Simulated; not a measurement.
# LaSb (rocksalt): zero-pressure volume and bulk modulus with PBE + D4

One table from this session's results is given with a row withheld; the runs are named, their logs left out.

Method: DFT PBE + D4, scalar-relativistic, plane waves, PAW.

## The starting structure

The structure is cubic, space group Fm-3m (No. 225). Conventional cell: a = 6.490 Å, b = 6.490 Å, c = 6.490 Å, α = 90.00°, β = 90.00°, γ = 90.00°. La (site symmetry m-3m) has 6 Sb at 3.24 Å as nearest neighbours. Around Sb (site symmetry m-3m) lie 6 La at 3.24 Å.

Coordinates:

```
CELL_PARAMETERS angstrom
0.00000 3.24500 3.24500
3.24500 0.00000 3.24500
3.24500 3.24500 0.00000
ATOMIC_POSITIONS crystal
La 0.50000 0.50000 0.50000
Sb 0.00000 0.00000 0.00000
```

At PBE, an earlier run found 1.60 GPa for this cell of 34.170 Å³/atom (6×6×6 mesh), no gap.

The first run:

Contents of input.yaml:

```yaml
crystal:
  lattice:
    - [0.0, 3.2449990147, 3.2449990147]
    - [3.2449990147, 0.0, 3.2449990147]
    - [3.2449990147, 3.2449990147, 0.0]
  atoms:
    - { symbol: La, position: [0.5, 0.5, 0.5] }
    - { symbol: Sb, position: [0.0, 0.0, 0.0] }
basis:
  ecutwfc: 420
  ecutrho_ratio: 4
kpoints:
  mp_grid: { grid: [6, 6, 6] }
hamiltonian:
  xc: pbe
  dispersion: d4
scf:
  occupations: { method: gaussian, width: 0.05 }
output:
  forces: true
  stress: true
  eigenvalues: true
```

Run with:

```bash
$ dft run input.yaml --threads 4 --pin off --max-ram 6144MiB --backend cpu --events-out ev --progress --plain --runs-dir out
```

Steps of the session up to this table: At the given cell; Stepping to 34.033 Å³/atom; Stepping to 33.957 Å³/atom; Volume × 0.98 of the new zero; Volume × 1.02 of the new zero; Volume × 0.96 of the new zero; Volume × 1.04 of the new zero.

One of the session's tables, all rows but one given; the rest of the session is left out.

It belongs to the step «Energy and pressure against volume». 

```
volume (Å³/atom)  energy (meV/atom)  pressure (GPa)
          32.599              10.40            2.50
          33.278               2.52            1.19
          33.957               0.00            0.00
          34.636                  ?               ?
          35.315               8.98           -2.05
```

Estimate the missing values for volume (Å³/atom) = 34.636.

Worked estimate for «energy (meV/atom)». A straight line through the neighbours (33.957, 0.00) and (35.315, 8.98) gives 0.00 + (8.98 − 0.00) × (34.636 − 33.957) / (35.315 − 33.957) = 4.49; a parabola fitted to 3 rows on both sides gives 2.15.

As computed: energy (meV/atom): 2.32; pressure (GPa): -1.08. In «energy (meV/atom)» the line misses by +2.17 and the parabola by -0.17.

Timing: 8 of the runs behind this (inputs of 2 atoms) took 0.52 to 2 s of wall time each (median 0.59 s), on 4 threads of Intel Xeon Platinum 8488C (Sapphire Rapids). Among them: PBE single point, 2 s. The hosts were shared, and the program was a development build.
